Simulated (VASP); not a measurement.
A run of VASP 6.6.1 is set up as follows.

File INCAR:

```
SYSTEM = Ge48H18O
PREC = Accurate
ENCUT = 400
EDIFF = 1E-6
ISMEAR = 0
SIGMA = 0.05
LREAL = Auto
LASPH = .True.
NELM = 100
ALGO = Fast
ISIF = 2
LWAVE = .False.
LCHARG = .False.
GGA = PE
IVDW = 12
ISYM = 0
LUSENCCL = .False.
```

KPOINTS

```
Automatic mesh
0
Gamma
  1 1 1
  0 0 0
```

POSCAR

```
Ge48H18O
1.0
    8.0016203359      8.0016203359      0.0000000000
   -8.0016203359      8.0016203359      0.0000000000
    0.0000000000      0.0000000000     23.7419000000
Ge H O
48 18 1
Direct
    0.7005149941      0.2994850059      0.4246458792
    0.7994850059      0.7005149941      0.4246458792
    0.0494850059      0.9505149941      0.4385453565
    0.2994850059      0.2005149941      0.4246458792
    0.9505149941      0.5494850059      0.4524448338
    0.2005149941      0.7994850059      0.4385453565
    0.4505149941      0.0494850059      0.4524448338
    0.5494850059      0.4505149941      0.4524448338
    0.8750000000      0.3750000000      0.3831791053
    0.8750000000      0.8750000000      0.3831791053
    0.1250000000      0.1250000000      0.3831791053
    0.3750000000      0.3750000000      0.3831791053
    0.1250000000      0.6250000000      0.3831791053
    0.3750000000      0.8750000000      0.3831791053
    0.6250000000      0.1250000000      0.3831791053
    0.6250000000      0.6250000000      0.3831791053
    0.0000000000      0.2500000000      0.3236008913
    0.0000000000      0.7500000000      0.3236008913
    0.2500000000      0.0000000000      0.3236008913
    0.5000000000      0.2500000000      0.3236008913
    0.2500000000      0.5000000000      0.3236008913
    0.5000000000      0.7500000000      0.3236008913
    0.7500000000      0.0000000000      0.3236008913
    0.7500000000      0.5000000000      0.3236008913
    0.8750000000      0.1250000000      0.2640226772
    0.8750000000      0.6250000000      0.2640226772
    0.1250000000      0.8750000000      0.2640226772
    0.3750000000      0.1250000000      0.2640226772
    0.1250000000      0.3750000000      0.2640226772
    0.3750000000      0.6250000000      0.2640226772
    0.6250000000      0.8750000000      0.2640226772
    0.6250000000      0.3750000000      0.2640226772
    0.7500000000      0.2500000000      0.2044444632
    0.7500000000      0.7500000000      0.2044444632
    0.0000000000      0.0000000000      0.2044444632
    0.2500000000      0.2500000000      0.2044444632
    0.0000000000      0.5000000000      0.2044444632
    0.2500000000      0.7500000000      0.2044444632
    0.5000000000      0.0000000000      0.2044444632
    0.5000000000      0.5000000000      0.2044444632
    0.8750000000      0.3750000000      0.1448662491
    0.8750000000      0.8750000000      0.1448662491
    0.1250000000      0.1250000000      0.1448662491
    0.3750000000      0.3750000000      0.1448662491
    0.1250000000      0.6250000000      0.1448662491
    0.3750000000      0.8750000000      0.1448662491
    0.6250000000      0.1250000000      0.1448662491
    0.6250000000      0.6250000000      0.1448662491
    0.9510221023      0.2989778977      0.1052990704
    0.7989778977      0.4510221023      0.1052990704
    0.9510221023      0.7989778977      0.1052990704
    0.7989778977      0.9510221023      0.1052990704
    0.2010221023      0.0489778977      0.1052990704
    0.0489778977      0.2010221023      0.1052990704
    0.4510221023      0.2989778977      0.1052990704
    0.2989778977      0.4510221023      0.1052990704
    0.2010221023      0.5489778977      0.1052990704
    0.0489778977      0.7010221023      0.1052990704
    0.4510221023      0.7989778977      0.1052990704
    0.2989778977      0.9510221023      0.1052990704
    0.7010221023      0.0489778977      0.1052990704
    0.5489778977      0.2010221023      0.1052990704
    0.7010221023      0.5489778977      0.1052990704
    0.5489778977      0.7010221023      0.1052990704
    0.2042945417      0.8154596996      0.5364395856
    0.0165607112      0.9834392888      0.4981484437
    0.2410707479      0.7589292521      0.5119637288
```

Potentials or basis: VASP PAW PBE potentials, release 64 (Ge_d, H, O).

Command:

```bash
$ cat potpaw_PBE.64/Ge_d/POTCAR potpaw_PBE.64/H/POTCAR potpaw_PBE.64/O/POTCAR > POTCAR
$ mpirun -np 1 vasp_gam > vasp.out
```

Question: Estimate the dispersion energy per atom.

Answer: -0.175 eV.

Question: What does it give for the largest force?

Answer: 1.503 eV/Å.

Question: Predict the band gap on the k mesh.

Answer: 0.04 eV, direct.

Forces in eV/Å, atoms in the order of the input:
```
Ge  -0.110  0.004 -0.481
Ge   0.224 -0.125 -0.330
Ge  -1.027  0.008 -1.024
Ge   0.232  0.127 -0.328
Ge   1.007 -0.003  0.156
Ge   1.502 -0.010 -0.047
Ge   0.997  0.003  0.147
Ge  -1.140  0.000 -0.020
Ge  -0.046  1.078  0.417
Ge  -0.042  0.740  0.332
Ge  -0.043 -0.747  0.333
Ge   0.079  0.922  0.564
Ge  -0.790 -0.451  0.682
Ge  -0.792  0.456  0.651
Ge  -0.050 -1.078  0.418
Ge   0.076 -0.920  0.563
Ge  -0.105 -0.134  0.273
Ge   0.397 -0.071 -0.487
Ge   0.403  0.077 -0.490
Ge   0.070  0.031 -0.505
Ge  -0.018  0.094  0.304
Ge  -0.025 -0.085  0.304
Ge  -0.103  0.134  0.271
Ge   0.070 -0.038 -0.504
Ge   0.052  0.001 -0.074
Ge   0.113  0.057 -0.097
Ge  -0.269  0.001 -0.195
Ge   0.109 -0.060 -0.099
Ge  -0.003  0.022 -0.007
Ge   0.025  0.001 -0.077
Ge   0.001 -0.025 -0.008
Ge  -0.240  0.002 -0.116
Ge  -0.058 -0.001 -0.203
Ge   0.113 -0.058 -0.199
Ge   0.127 -0.001 -0.145
Ge   0.116  0.063 -0.199
Ge  -0.124  0.003 -0.164
Ge  -0.073 -0.001 -0.208
Ge  -0.124 -0.002 -0.164
Ge   0.095 -0.001 -0.156
Ge   0.056 -0.006  0.022
Ge  -0.099  0.036  0.010
Ge  -0.100 -0.035  0.011
Ge  -0.093  0.004  0.016
Ge   0.082  0.021  0.018
Ge   0.082 -0.020  0.019
Ge   0.056  0.007  0.022
Ge  -0.090 -0.004  0.018
H   -0.063 -0.005  0.042
H    0.061 -0.006  0.052
H   -0.059 -0.026  0.046
H    0.070 -0.032  0.013
H   -0.059  0.027  0.047
H    0.070  0.031  0.013
H   -0.061 -0.013  0.045
H    0.079 -0.022  0.023
H   -0.074  0.012  0.032
H    0.060 -0.004  0.051
H   -0.075 -0.013  0.032
H    0.061  0.004  0.051
H   -0.063  0.005  0.041
H    0.060  0.006  0.052
H   -0.062  0.013  0.046
H    0.079  0.023  0.024
H   -0.571  0.136  0.620
H   -0.246  0.001  0.688
O    0.270 -0.149 -1.144
```

Timing: the PBE+D3(BJ) single point behind this (67 atoms in its input) took 5.2 min of wall time on one NVIDIA H100 GPU, with one MPI rank of AMD EPYC 7R13 (Zen 3). The host and GPU were shared with other jobs, which can slow a run.
